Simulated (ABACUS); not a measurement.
PtSe:

```
Pt Se
1.0
     0.00000    3.03745    3.03745
     3.03745    0.00000    3.03745
     3.03745    3.03745    0.00000
Pt Se
1 1
Cartesian
  0.0000 0.0000 0.0000
  1.5187 1.5187 1.5187
```

The cell comes from a database or a generator and needn't be the stable form of this composition.

| Quantity | Value |
| --- | --- |
| Program | ABACUS 3.10.1 |
| Task | single point |
| Functional | PBE |
| Potentials or basis | PseudoDojo NC SR 0.4.1 PBE standard |
| Cutoff | 1184 eV |
| Density cutoff | 4735 eV |
| Basis | plane waves |
| k mesh | 8 × 8 × 8 |
| Occupations | fermi-dirac, width 0.05 eV |
| Spin | no spin polarisation |

On this cell: pressure -11.2 GPa; largest force zero by symmetry; band gap on the k mesh none (metal or under the smearing width).

The same run follows on a disturbed copy (atoms moved at random, drawn with an rms of 0.05 Å):

```xyz
2
Lattice="0.0000 3.0374 3.0374 3.0374 0.0000 3.0374 3.0374 3.0374 0.0000" Properties=species:S:1:pos:R:3 pbc="T T T"
Pt    0.0035    0.0118    0.0065
Se    1.5429    1.5449    1.4726
```

Task: What changes?

Result: The energy (extrapolated to zero smearing) moves by +1.4 meV/atom; pressure -11.1 GPa; largest force 0.110 eV/Å; band gap on the k mesh none (metal or under the smearing width).

Forces on the atoms (eV/Å):
```
Pt   0.042  0.031 -0.097
Se  -0.042 -0.031  0.097
```

Stress tensor (GPa, compression positive):
```
-11.08  -0.14   0.01
 -0.14 -11.08   0.03
  0.01   0.03 -11.07
```

Of two timed runs behind this (PBE single point; inputs of 2 atoms), the shorter took 22 s of wall time and the longer 3.2 min, on 4 MPI ranks of Intel Xeon Platinum 8259CL (Skylake/Cascade Lake). Launch command: `OMP_NUM_THREADS=1 mpirun -np 4 abacus > log`. The hosts were shared with other jobs.
